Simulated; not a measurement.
# Ru (hcp type): how the settings move a single-point run

Aim: see which settings change the result for Ru (hcp type), by how much, and at what cost.

Program: an electronic-structure code. Level of theory: reference: DFT, r2SCAN, all-electron LAPW, scalar-relativistic. These are calculated values, not measurements.

1 further run of the same task is left out (set aside as unsound or not needed).

## 1. The system as given

Symmetry: P6_3/mmc, No. 194, hexagonal system. The conventional cell has a = 2.723 Å, b = 2.723 Å, c = 4.288 Å, α = 90.00°, β = 90.00°, γ = 120.00°. Around Ru (site symmetry -6m2) lie 12 Ru at 2.66 to 2.72 Å.

Structure file:

```cif
data_structure
_symmetry_space_group_name_H-M 'P6_3/mmc'
_symmetry_Int_Tables_number 194
_cell_length_a 2.7226
_cell_length_b 2.7226
_cell_length_c 4.2885
_cell_angle_alpha 90.000
_cell_angle_beta 90.000
_cell_angle_gamma 120.000
_cell_volume 27.53
loop_
_atom_site_label
_atom_site_type_symbol
_atom_site_symmetry_multiplicity
_atom_site_Wyckoff_symbol
_atom_site_fract_x
_atom_site_fract_y
_atom_site_fract_z
_atom_site_occupancy
Ru1 Ru 2 c 0.33333 0.66667 0.25000 1
```

## 2. Reference

Contents of input.yaml:

```yaml
crystal:
  lattice:
    - [2.7226196171, 0.0, 0.0]
    - [-1.3613098085, 2.3578577533, 0.0]
    - [0.0, 0.0, 4.288497568]
  atoms:
    - { symbol: Ru, position: [0.3333333333, 0.6666666667, 0.25] }
    - { symbol: Ru, position: [0.6666666667, 0.3333333333, 0.75] }
kpoints:
  mp_grid: { grid: [16, 16, 9] }
  band_path:
    path:
      - [0.0, 0.0, 0.0]
      - [0.5, 0.0, 0.0]
      - [0.3333333333, 0.3333333333, 0.0]
      - [0.0, 0.0, 0.0]
      - [0.0, 0.0, 0.5]
      - [0.5, 0.0, 0.5]
      - [0.3333333333, 0.3333333333, 0.5]
      - [0.0, 0.0, 0.5]
      - [0.5, 0.0, 0.5]
    npoints: 5
scf:
  occupations: { method: fermi_dirac, width: 0.05 }
hamiltonian:
  xc: r2scan
  pseudopotentials: { kind: all_electron, lapw: { basis_error: 0.0005 } }
output:
  forces: true
  stress: true
  eigenvalues: true
```

The run is started by

```
dft run input.yaml --threads 1 --pin off --max-ram 2048MiB --backend cpu --events-out ev --progress --plain --runs-dir out
```

## 3. Variant: preconditioner ldos, dr2_threshold 1.0e-11

Changes to input.yaml since step 2:

```diff
@@ -24,2 +24,4 @@
   occupations: { method: fermi_dirac, width: 0.05 }
+  mixing: { preconditioner: ldos }
+  convergence: { dr2_threshold: 1.0e-11 }
 hamiltonian:
```

What does the calculation give? Wanted: for each run, ending; energy change; pressure; gap; force.

The runs gave:

| run | ending | energy change | pressure (GPa) | gap (eV) | force (eV/Å) | cycles | time |
| --- | --- | --- | --- | --- | --- | --- | --- |
| reference | converged | 0 | -6.4 | 0.00 | 0.00 | 8 | 64 s |
| 1: preconditioner ldos, dr2_threshold 1.0e-11 | converged | 0.0 meV/atom | -6.4 | 0.00 | 0.00 | 10 | 80 s |

Residual by cycle in the longest SCF loop of each run; runs are numbered as in the table. The quantity is the density residual dr2, in eV.

| cycle | reference | run 1 |
| --- | --- | --- |
| 1 | 0.273 | 0.273 |
| 2 | 0.0293 | 0.0528 |
| 3 | 0.0227 | 0.0053 |
| 4 | 0.00773 | 1.5e-4 |
| 5 | 8.4e-4 | 1.9e-6 |
| 6 | 3.0e-5 | 9.3e-8 |
| 7 | 1.1e-6 | 3.1e-9 |
| 8 | 8.4e-8 | 1.3e-10 |
| 9 | - | 2.9e-12 |
| 10 | - | 4.3e-14 |

With the changed mixing and convergence setting the energy agrees within 0.5 meV/atom. Cost: 10 SCF cycles against 8.

Run times: of two timed runs behind this (inputs of 2 atoms), the shorter took 64 s of wall time and the longer 80 s, on one thread of Arm Neoverse V1. The hosts were shared, and the program was a development build.
